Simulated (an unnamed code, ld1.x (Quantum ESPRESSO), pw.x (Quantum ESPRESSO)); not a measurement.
Equation-of-state test of one TM potential (Cd)

- Element: cadmium
- Generator: ld1.x (Quantum ESPRESSO) 7.5
- Type: norm-conserving Troullier–Martins (Kleinman–Bylander form)
- Functional: PBE
- Relativity: scalar-relativistic
- Frozen core: [Kr]
- Valence charge: 12
- Reference configuration: 4d10 5s2 5p0
- Partial waves: 5s (bound): rc 1.90 bohr; 5p (bound, empty): rc 3.50 bohr; 4d (bound): rc 1.45 bohr
- Local potential: the d channel
- Core correction: a·sin(br)/r model core inside 0.95 bohr

Atomic tests: cutoffs needed: 80 Ry and 120 Ry (the cutoffs (Ry, on a coarse ladder) from which the occupation-weighted sum of valence levels, in a spherical-Bessel basis at the reference potential, stays within 10 and 1 mRy of its value at 400 Ry); ghost test: ghost states, extra bound levels that the all-electron valence spectrum of the same l lacks: s at -138.6 eV, p at -42.5 eV; a true bound ghost makes a file unfit for plane-wave use (spherical-Bessel basis up to 400 Ry, 20 bohr box); configuration tests: 1 of 7 tests not solved or not reliable.

Crystal test: fcc Cd in pw.x 7.5, no spin, 13³ k-points, Fermi–Dirac smearing 0.01 Ry, cutoffs 145/580 Ry. The reference is all-electron LAPW (unnamed code) with the same functional, mesh and smearing; V0 and B0 come from Birch–Murnaghan fits to the pressures at five volumes. Errors are pseudo minus all-electron; Δ is the rms difference of the E(V) curves that follow from these fits, minima aligned, over ±6 % about the mean V0. Mesh and smearing are coarse, so the numbers serve the comparison and aren't converged zero-temperature values; the lattice is a test structure that the element need not adopt.

All-electron: a0 = 4.506 Å (V0 = 22.87 Å³/atom), B0 = 41.2 GPa.

**Question.** How far does the potential miss the all-electron equation of state?

**Answer.** mean pressure error (GPa): -70.90. The pressure does not cross zero within the volumes sampled, so no fit is given. The largest radius (3.50 bohr) exceeds half the bond length (3.01 bohr), so the spheres overlap, which is one possible source of error among others. This is a poor potential for the solid. The pseudo pressure rises with volume over the whole range, a mechanical instability. Note: ghost states, extra bound levels that the all-electron valence spectrum of the same l lacks: s at -138.6 eV, p at -42.5 eV. A true bound ghost makes a file unfit for plane-wave use. Atomic configuration tests: 1 of 7 tests not solved or not reliable.

```csv
V (Å³/atom),P all-electron (GPa),P pseudo (GPa)
21.763,2.37,-74.87
22.335,1.04,-72.83
22.908,-0.07,-70.79
23.481,-1.01,-68.75
24.053,-1.79,-66.73
```

**Question.** At the middle volume, how do free energy and pressure move when the wave cutoff is lowered (ecutrho kept at four times it)?

**Answer.**

```tsv
cutoff (Ry)	shift of F (meV/atom)	shift of P (GPa)
65	+332.4	-1.47
87	+201.4	-3.79
116	+23.3	-1.25
```

The run at the middle volume (84 k-points, 21 iterations) took about 2.6 min on one core of a shared host (Neoverse-V1, 32 threads, 247 GiB, load 12).
